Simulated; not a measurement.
Level of theory: DFT PBE, scalar-relativistic, plane waves, PAW. All cells share a 420 eV cutoff and Γ-centred k meshes spaced at most about 0.3 Å⁻¹ (about 0.25 or finer for metals, 2π included). No spin polarisation.

These are static total energies at zero pressure.

Two relaxed structures of Cu3O2:

A.

Space group P6/mmm (No. 191). a = 5.437 Å, b = 5.437 Å, c = 2.764 Å, α = 90.00°, β = 90.00°, γ = 120.00°
```csv
atom,site,symmetry,x,y,z
Cu,3g,mmm,0.5000,0.0000,0.5000
O,2c,-6m2,0.3333,0.6667,0.0000
```

B.

Space group I4/mmm (No. 139). a = 4.067 Å, b = 4.067 Å, c = 7.339 Å, α = 90.00°, β = 90.00°, γ = 90.00°
```
atom  site  symmetry       x       y       z
  Cu    4d      -4m2  0.5000  0.0000  0.2500
  Cu    2a     4/mmm  0.0000  0.0000  0.0000
   O    4c      mmm.  0.5000  0.0000  0.0000
```

Task: Which would you expect to be lower, and how large is the difference?

Result: B is lower, by 111 meV/atom. A has space group P6/mmm (No. 191), 14.2 Å³/atom and no gap on its mesh; B has space group I4/mmm (No. 139), 12.1 Å³/atom and no gap. Counting O atoms around Cu (those within 1.25 times the shortest such distance or 1.15 times the sum of covalent radii; a slash parts the counts of unlike sites), A has Cu 4 and B has Cu 2/4. The denser one is the lower, and pressure would at first widen the difference. In A, Cu is surrounded by 4 O at 2.09 Å; O has 6 Cu at 2.09 Å. In B, Cu on a site of symmetry -4m2 has 2 O at 1.83 Å; Cu on a site of symmetry 4/mmm has 4 O at 2.03 Å; O has 2 Cu at 1.83 Å and 2 Cu at 2.03 Å. Origin: A, invented; B, reached from a Materials Project cell. The lowest form computed isn't among them: it has space group R-3m (No. 166), 13.4 Å³/atom and lies 85 meV/atom below the best shown.

In P6/mmm, I4/mmm an odd number of electrons in the primitive cell allows no gap without spin; a larger cell or a magnetic state could open one. A magnetic state wasn't ruled out in cells without spin, among them I4/mmm. No Hubbard U is applied to the 3d shell of Cu. Cells relaxed within their symmetry can be saddle points. Some candidate types were left out of the draw beforehand, so a known form may be missing.

The preference for B fits the coordination chemistry of mixed-valent copper. Charge balance in Cu3O2 calls for two Cu(I) for every Cu(II), and B offers matching sites in that ratio: a linear one with short bonds of 1.83 Å, typical of d¹⁰ Cu(I), and a four-coordinate planar one suited to d⁹ Cu(II). This assignment is inferred from geometry, not from computed charges. In A, symmetry makes all copper atoms equivalent, so the two valences can't separate, and each atom has four rather long contacts at 2.09 Å instead of the strong linear bonds Cu(I) favours. That mismatch probably accounts for much of the 111 meV/atom.

Density alone doesn't set the order: the R-3m form is less dense than B yet lies 85 meV/atom lower. B is therefore only the better of this pair, and compression could favour it over R-3m, though no crossing pressure follows from these energies. Nor do they show whether any Cu3O2 form would survive against separation into Cu2O and CuO.
